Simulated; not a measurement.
LuNi$_{2}$: reading a single point

```
Ni Lu
1.0
     0.00000    3.46661    3.46661
     3.46661    0.00000    3.46661
     3.46661    3.46661    0.00000
Ni Lu
4 2
Direct
  0.62500 0.62500 0.62500
  0.12500 0.62500 0.62500
  0.62500 0.62500 0.12500
  0.62500 0.12500 0.62500
  0.00000 0.00000 0.00000
  0.25000 0.25000 0.25000
```

Single point with r2SCAN, no spin polarisation. Cutoff 500 eV, PAW datasets, 8×8×8 Γ-centred k mesh, fermi-dirac filling (width 0.1 eV).

Q: Is the cell too large or too small?

A: The pressure is 4.8 GPa (compression positive), so with the atoms held at these fractions the cell would first expand.

Q: What happens at the Fermi level?

A: It is a metal, with about 3 states/eV a cell as the mean within 0.25 eV of the Fermi level, mostly Ni d (58 %) and Lu d (20 %).

Q: Which element gives electrons and which takes them?

A: Bader charges in e: Lu +1.42, Ni -0.71. In the mean Lu gives up most and Ni takes most.

Q: Describe some of the short contacts.

A: Ni–Ni at 2.45 Å: least valence density 0.35 e/Å³ and ELF 0.28 there. Ni–Lu at 2.87 Å: least valence density 0.21 e/Å³ and ELF 0.19 there. Lu–Lu at 3.00 Å: least valence density 0.14 e/Å³ and ELF 0.06 there. These are pseudo-fields; inside the PAW spheres they differ from the all-electron ones.

Q: What is the formation energy?

A: -0.47 eV an atom against the elements' usual phases (free molecules for gases, crystals otherwise, with no correction for O₂ or N₂), so it is bound against them; other compounds may still compete. Relaxing would lower it.

Origin: a known structure type with other elements, at an estimated volume, so it need not be a known compound. Caveats: no spin polarisation, so a magnetic state may lie lower.

Run time: the run behind this (6 atoms in its input) needed 47 s on one thread (processor not recorded). The program was a development build.
